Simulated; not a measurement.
**W₂Br₃: from a trial structure to a relaxed crystal**

Computed with an electronic-structure code, DFT PBE, scalar-relativistic, plane waves, PAW. Cutoff 420 eV, Γ-centred k mesh, Gaussian smearing, collinear spin, first started from parallel moments.

The start puts W₂Br₃ on the sites of a reported Mg3P2 cell (Pn-3m, No. 224), with W in place of P, Br in place of Mg, at a guessed volume.

```
W Br
1.0
     6.52341    0.00000    0.00000
     0.00000    6.52341    0.00000
     0.00000    0.00000    6.52341
W Br
4 6
Direct
  0.25000 0.25000 0.25000
  0.25000 0.75000 0.75000
  0.75000 0.75000 0.25000
  0.75000 0.25000 0.75000
  0.00000 0.50000 0.50000
  0.00000 0.50000 0.00000
  0.50000 0.00000 0.50000
  0.00000 0.00000 0.50000
  0.50000 0.00000 0.00000
  0.50000 0.50000 0.00000
```

Cell and atoms relax at zero pressure; the relaxation can't lower the symmetry of the start. After a coarse first stage the cell is made exact in the group found at 0.06 Å.

Energies over the elements count from the elements' standard structures at the same level, with no empirical corrections.

Describe the relaxed structure.

It keeps Pn-3m (No. 224). Conventional cell: a = 6.162 Å. Around W lie 6 Br at 2.67 Å; Br has 4 W at 2.67 Å and 4 Br at 3.08 Å.

```cif
data_structure
_symmetry_space_group_name_H-M 'Pn-3m:1'
_symmetry_Int_Tables_number 224
_cell_length_a 6.1616
_cell_length_b 6.1616
_cell_length_c 6.1616
_cell_angle_alpha 90.000
_cell_angle_beta 90.000
_cell_angle_gamma 90.000
_cell_volume 233.93
loop_
_atom_site_label
_atom_site_type_symbol
_atom_site_symmetry_multiplicity
_atom_site_Wyckoff_symbol
_atom_site_fract_x
_atom_site_fract_y
_atom_site_fract_z
_atom_site_occupancy
W1 W 4 b 0.25000 0.25000 0.25000 1
Br1 Br 6 d 0.00000 0.50000 0.50000 1
```

What are its volume, energy, gap and moment?

The volume per atom is 23.39 Å³ and the density is 8.62 g/cm³. The energy over the elements is 1.39 eV/atom, the gap on the 6×6×6 mesh is 0 eV (a metal) and the net moment per atom is 0.60 μB. The largest site moment is 1.01 μB.

The final run used a 6×6×6 mesh on its 10-atom cell and 0.10 eV smearing. The k mesh leaves about 4 meV/atom of noise in metals. Spin–orbit coupling is left out. A structure relaxed within its symmetry needn't be a true minimum.

Cost: 3 runs of about 4.7 core-minutes in all, on Arm Neoverse V2 (shared hosts).